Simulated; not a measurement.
Relaxed sheet of SiTe₂ (a trial structure of the 1T type):

```
Si Te
1.0
     3.75082    0.00000    0.00000
    -1.87541    3.24831    0.00000
     0.00000    0.00000   32.00000
Si Te
1 2
Direct
  0.00000 0.00000 0.50000
  0.33333 0.66667 0.55078
  0.66667 0.33333 0.44922
```

Method: DFT PBE+D3(BJ), scalar-relativistic, plane waves, PAW. Cutoff 420 eV; k points 15×15×1 on the computed 3-atom cell (Γ-centred); Gaussian smearing, width 0.10 eV; no spin polarisation. The sheet is isolated along c (Coulomb cut-off).

Atoms relax at each strain; stress is positive in compression. Unstrained: gap none (metal or semimetal), thickness 3.250 Å.

Problem. Which strain in the plane gives ΔE (meV/cell) = 27.3, σxx (N/m) = -1.73, σyy (N/m) = -1.73?

Solution. Biaxial strain of +2 %. Stress that grows in proportion gives ΔE = ½σεA, with A = 12.18 Å² unstrained and both stresses added, so ε is about +2.1 %; negative stress means stretching. The gap is then none (metal or semimetal).

Spin-orbit coupling is left out, which matters for the bands of heavy elements.

Wall-clock times with 3 atoms in the input, where recorded: PBE+D3(BJ) relaxation (5 runs), 45 to 60 s each on one thread (processor not recorded); PBE+D3(BJ) cell relaxation, 60 s on one thread of Arm Neoverse V2. This isn't a like-for-like benchmark. Some hosts were shared with other jobs. The program was a development build.
